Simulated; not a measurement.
## From formation energies to a reaction energy: ZnCd5S6

Theory: DFT PBE, scalar-relativistic, plane waves, PAW. Settings: cutoff 420 eV, Γ-centred meshes spaced at most about 0.3 Å⁻¹ (2π included), Gaussian smearing. No spin polarisation.

Energies over the elements count from the elements' standard structures at the same level, with no fitted energy shifts.

Temperature and zero-point effects are left out. The reference form of S is held partly by dispersion forces, which this level lacks.

A trial structure of ZnCd5S6 (reached from: Zn/Cd ordered on a cell of ZnS; relaxed: space group P3m1 (No. 156), a = 4.130 Å, c = 20.330 Å) has a formation energy of -0.669 eV/atom. At its composition the lowest mixture among the elements and 10 reference phases computed alike (others may be missing) consists of these:

```csv
phase,source,ΔE_f (eV/atom)
CdS (P6_3mc),COD,-0.660
ZnS (F-43m),COD,-0.822
```

Task: Write the balanced decomposition and find its energy per atom, per formula unit and per mole of formula units.

Result: Balancing Zn, Cd and S gives ZnCd5S6 → 5 CdS + ZnS. The left side holds 12 atoms, and the products take 10/12 (CdS) and 2/12 (ZnS) of them. The mixture therefore lies at 10/12 × (-0.660) + 2/12 × (-0.822) = -0.687 eV/atom. The reaction energy is -0.687 − (-0.669) = -0.018 eV/atom. Times 12 atoms that is -0.216 eV per ZnCd5S6, and times 96.485 it is -21 kJ per mole of ZnCd5S6. Decomposition is downhill, so the trial structure is unstable against this mixture. A margin this small is within the errors of the functional.
